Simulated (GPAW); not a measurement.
Runs of GPAW 26.7.0 on GaF. It takes space group F-43m (No. 216, cubic). The conventional cell has a = 5.154 Å, b = 5.154 Å, c = 5.154 Å, α = 90.00°, β = 90.00°, γ = 90.00°. Around Ga (site symmetry -43m) lie 4 F at 2.23 Å. F (site symmetry -43m) has 4 Ga at 2.23 Å as nearest neighbours. The cell was built by a generator and needn't be a form met in nature.

```csv
task,level,potentials or basis,spin,cell,k mesh,cutoff (eV),maxiter,ranks,exact-exchange share,band path,band points,mesh quality,gap on the mesh (eV),pressure (GPa),relaxed volume (Å³/atom)
single point,PBEh(alpha),"GPAW PAW data sets (gpaw-data 1.2.1), pw",off,as given,3 × 3 × 3,600,60,4,0.35,-,-,coarse,4.74,-,-
band structure,r2SCAN,"GPAW PAW data sets (gpaw-data 1.2.1), pw",off,as given,9 × 9 × 9,800,150,-,-,"GXWKGLUWLK,UX",80,not flagged,1.14,10.4,-
band structure,r2SCAN,"GPAW PAW data sets (gpaw-data 1.2.1), pw","SOC, no magnetisation",as given,7 × 7 × 7,800,150,-,-,"GXWKGLUWLK,UX",60,not flagged,-,10.4,-
single point,PBEh(alpha),"GPAW PAW data sets (gpaw-data 1.2.1), pw",off,as given,3 × 3 × 3,600,60,4,0.2,-,-,coarse,3.83,-,-
relaxation of cell and atoms,RPBE+D4,"the program's PAW data sets (release 1.2.1) made for this functional, pw",off,relaxed,9 × 9 × 9,800,150,-,-,-,-,not flagged,2.34,-0.1,(b)
relaxation of cell and atoms,revPBE+D4,"the program's PAW data sets (release 1.2.1) made for this functional, pw",off,relaxed,9 × 9 × 9,800,150,-,-,-,-,not flagged,2.32,0.0,22.09
relaxation of cell and atoms,revPBE+D3(BJ),"the program's PAW data sets (release 1.2.1) made for this functional, pw",off,relaxed,9 × 9 × 9,800,150,-,-,-,-,not flagged,(a),-0.2,24.51
relaxation of cell and atoms,BLYP,"PAW data sets generated in the run's folder for this functional, pw",off,relaxed,9 × 9 × 9,800,150,-,-,-,-,not flagged,2.60,0.1,23.18
```

Alike in all rows: smearing fermi-dirac 0.05 eV.

Question: Fill in the values left out.

Answer: (a) 2.71; (b) 22.10.

Caveats: some runs use coarse meshes; an odd mesh through Γ misses points on the zone boundary, where band edges often lie (some runs); the data sets keep Ga 3d, Li 1s and Be 1s frozen, and some such compounds lay over 1.5 % in volume off other programs (some runs); the PAW data sets were made with another functional, which shifts forces and pressure a little (some runs); the real-space grid changes only in steps as the cell moves (some runs); the volume moved by over 15 % at a fixed basis, so the end points are rough (some runs); exact exchange converges slowly with the k mesh, and this mesh is small (some runs); the mesh misses the band edges, which the band path finds closer together (some runs).

A k mesh can miss the band edges, and rows without SOC leave out spin-orbit coupling on Ga.

Wall-clock times with 2 atoms in the input: r2SCAN band structure (2 runs), 58 to 83 s each on one thread; BLYP cell relaxation, 74 s on one thread; PBEh(alpha) single point (2 runs), 73 to 76 s each on 4 MPI ranks; revPBE+D3(BJ) cell relaxation, 96 s on one thread; revPBE+D4 cell relaxation, 6.9 min on one thread; RPBE+D4 cell relaxation, 7.3 min on one thread. They ran on Arm Neoverse V2. This isn't a like-for-like benchmark. The hosts were shared, so the times are rough.
